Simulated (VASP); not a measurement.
BeTe:

```
CELL_PARAMETERS angstrom
0.00000 2.68031 2.68031
2.68031 0.00000 2.68031
2.68031 2.68031 0.00000
ATOMIC_POSITIONS crystal
Be 0.50000 0.50000 0.50000
Te 0.00000 0.00000 0.00000
```

The cell was built by a generator and needn't be a form met in nature.

* Program: VASP 6.6.1
* Task: single point
* Functional: PBE
* Potentials or basis: VASP PAW PBE potentials, release 64 (Be, Te)
* Cutoff: 520 eV
* k mesh: 9 × 9 × 9
* Occupations: fermi-dirac, width 0.05 eV
* Spin: no spin polarisation

On this cell: pressure 0.0 GPa; largest force zero by symmetry; band gap on the k mesh none (metal or under the smearing width).

The same run follows on a disturbed copy (atoms moved at random, drawn with an rms of 0.05 Å):

```xyz
2
Lattice="0.0000 2.6803 2.6803 2.6803 0.0000 2.6803 2.6803 2.6803 0.0000" Properties=species:S:1:pos:R:3 pbc="T T T"
Be    2.6406    2.6453    2.6475
Te    0.0159    0.0178    0.0231
```

Question: What does the disturbed cell give?

Answer: The energy (extrapolated to zero smearing) moves by -1.2 meV/atom; pressure 0.2 GPa; largest force 0.049 eV/Å; band gap on the k mesh none (metal or under the smearing width).

Forces in eV/Å, atoms in the order of the input:
```
Be  -0.029 -0.028 -0.029
Te   0.029  0.028  0.029
```

The energy falls, though the first cell shows no forces: that form is unstable against this distortion, unless noise or another electronic state is at work.

Time and hardware: of two timed runs behind this (PBE single point; inputs of 2 atoms), the shorter needed 28 s of wall time and the longer 3.3 min, on one MPI rank of Intel Xeon Platinum 8175M (Skylake/Cascade Lake). Launch command: `mpirun -np 1 vasp_std > vasp.out`. The hosts were shared with other jobs.
